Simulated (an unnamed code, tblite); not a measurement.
BiBrO: GFN2-xTB, run from Python

These are simulated results from tblite 0.8.0, not measurements. The cell was built from a prototype and was relaxed with r2SCAN+rVV10 in plane waves (unnamed code). It may be hypothetical. All runs are without spin polarisation.

The symmetry is P4/nmm (No. 129, tetragonal); a = 3.919 Å, c = 8.159 Å in the conventional setting, 20.89 Å³ an atom. O is surrounded by 4 Bi at 2.32 Å; Bi is surrounded by 4 O at 2.32 Å and 4 Br at 3.18 Å; Br is surrounded by 4 Bi at 3.18 Å.

tblite solves periodic systems at the zone centre alone, so the script builds a cluster of 3×3×1 conventional cells (54 atoms), which folds in a coarse mesh of k points.

run.py reads:

```python
import json
from ase import Atoms
from ase.build import make_supercell
from ase.units import Bohr, GPa, Hartree
from tblite.interface import Calculator

atoms = Atoms(['O', 'O', 'Bi', 'Bi', 'Br', 'Br'],
              cell=[[3.919339, 0.0, -0.0], [0.0, 3.919339, 0.0], [-0.0, 0.0, 8.158709]],
              scaled_positions=[[0.5, 0.5, 0.0], [-0.0, 0.0, 0.0], [0.5, -0.0, 0.847464], [0.0, 0.5, 0.152536], [0.5, -0.0, 0.342434], [-0.0, 0.5, 0.657566]],
              pbc=True)
cluster = make_supercell(atoms, [[3, 0, 0], [0, 3, 0], [0, 0, 1]])
calc = Calculator('GFN2-xTB', cluster.numbers, cluster.positions / Bohr, lattice=cluster.cell[:] / Bohr, periodic=cluster.pbc)
calc.set('temperature', 0.02 / Hartree)
calc.set('max-iter', 150)
res = calc.singlepoint()
levels = res.get('orbital-energies') * Hartree
nv = round(res.get('orbital-occupations').sum() / 2)
cells = len(cluster) // len(atoms)
out = {'energy_per_cell': res.get('energy') * Hartree / cells, 'homo': levels[nv - 1], 'lumo': levels[nv],
       'stress': (-res.get('virial') * Hartree / cluster.get_volume() / GPa).tolist(), 'charges': res.get('charges')[:len(atoms)].tolist(), 'electrons': 2 * nv / cells}
json.dump(out, open('results.json', 'w'))
for key, value in out.items():
    print(key, value)
```

Command: `python run.py`.

Output:

```
------------------------------------------------------------
  cycle        total energy    energy error   density error
------------------------------------------------------------
      1     -186.8366526178  -1.8696062E+02   5.0691656E-01
      2     -191.3815751034  -4.5449225E+00   9.5003950E-02
      3     -191.4968530781  -1.1527797E-01   4.5509836E-02
      4     -191.5080676072  -1.1214529E-02   2.3167758E-02
      5     -191.5085646028  -4.9699563E-04   7.7965970E-03
      6     -191.5065888312   1.9757717E-03   9.6434062E-03
      7     -191.5091384081  -2.5495770E-03   2.2686703E-03
      8     -191.5093049753  -1.6656714E-04   5.5285410E-04
      9     -191.5093127449  -7.7696230E-06   1.9006205E-04
     10     -191.5093137074  -9.6248149E-07   3.8265378E-05
     11     -191.5093137294  -2.2007526E-08   1.3085039E-05
------------------------------------------------------------

energy_per_cell -579.0259847946165
homo -11.254325364383286
lumo -8.592634955302312
stress [[-2.3501925174893654, -1.3449593677308818e-06, 5.917646685421677e-06], [-1.3449593677556e-06, -2.350192517489358, -5.917646684515377e-06], [5.9176466852083715e-06, -5.917646684524045e-06, -1.5707302050051521]]
charges [-0.6321399011503823, -0.6321425442705839, 1.125684166524473, 1.1256897727679447, -0.4935463876165012, -0.4935454937387909]
electrons 36.0
```

The cycle table is in hartree for the whole cluster, and the lines after it are in eV (the energy for one cell). The printed stress is in GPa and positive in compression, and the pressure is its mean diagonal.

GFN2-xTB gives a gap of 2.66 eV. On the same cell, plane-wave PBE (unnamed code, 6×6×4 k points and the special points) gives a gap of 2.17 eV and r2SCAN a gap of 2.55 eV; on shared hosts these took about 11 and 22 core-seconds on the 6-atom cell. Spin-orbit coupling, left out in all these runs, can cut or reorder the gap by tenths of an eV, up to about 1 eV with Pb or Bi. xTB was fitted to molecules, so gaps, charges and pressures of solids can be far off, and the gap also depends on the size of the cluster.

The same script was run on cells scaled at fixed shape and fractional coordinates:

```
volume (Å³/atom)  energy (meV/atom)  pressure (GPa, positive in compression)  gap (eV)
           18.38               72.4                                    12.95      3.69
           19.63                7.0                                     4.21      3.15
           20.89                0.0                                    -2.09      2.66
           22.14               34.8                                    -6.69      2.24
           23.39              101.1                                   -10.25      1.87
```

A Birch-Murnaghan fit puts the minimum at 20.43 Å³/atom, 2.2 % below the given cell, with a bulk modulus of 98.1 GPa at fixed shape.

xTB was fitted mostly to molecules, and a small cluster samples few k points, so gaps, pressures and kinks along a curve can be far from a solid's.

Spin-orbit coupling is left out; in compounds of Pb, Bi, Tl or Hg it can lower a gap by up to about 1 eV, split its edges or invert the bands.
